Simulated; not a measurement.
# LiBr: reading a single point

```yaml
crystal:
  lattice:
    - [0.00000, 2.70099, 2.70099]
    - [2.70099, 0.00000, 2.70099]
    - [2.70099, 2.70099, 0.00000]
  atoms:
    - { symbol: Li, position: [0.00000, 0.00000, 0.00000] }
    - { symbol: Br, position: [0.50000, 0.50000, 0.50000] }
```

Level: PBE, no spin polarisation; 420 eV; 8×8×8 Γ-centred mesh; gaussian occupations (width 0.0135 eV); the program, fixed geometry.

(1) What is the formation energy?

(2) What does the stress say?

(3) What is the band gap?

(4) What do density and ELF say about some of the short contacts?

(5) Which orbitals make up the band edges?

(6) Give the Bader charges.

Origin: a known structure type with other elements, at an estimated volume, so it need not be a known compound.

Results:

(1) -1.54 eV an atom against the elements' usual phases (free molecules for gases, crystals otherwise, with no correction for O₂ or N₂), so it is bound against them; other compounds may still compete. Relaxing would lower it.

(2) The pressure is 1.8 GPa (compression positive), so with the atoms held at these fractions the cell would first expand.

(3) The gap is 5.18 eV, indirect (the least direct gap found is 5.19 eV).

(4) Li–Br at 2.70 Å: least valence density 0.07 e/Å³ and ELF 0.02 there, a closed-shell (ionic or weak) contact. These are pseudo-fields; inside the PAW spheres they differ from the all-electron ones.

(5) Within 0.7 eV of the edges, the states project mainly on Br p (99 %) below the gap and on Li s (49 %) and Br s (28 %) above it.

(6) Bader charges in e: Li +0.89, Br -0.89. In the mean Li gives up most and Br takes most.

Timing: the run behind this (2 atoms in its input) needed 10 s (wall time) on one thread (processor not recorded). The program was a development build.
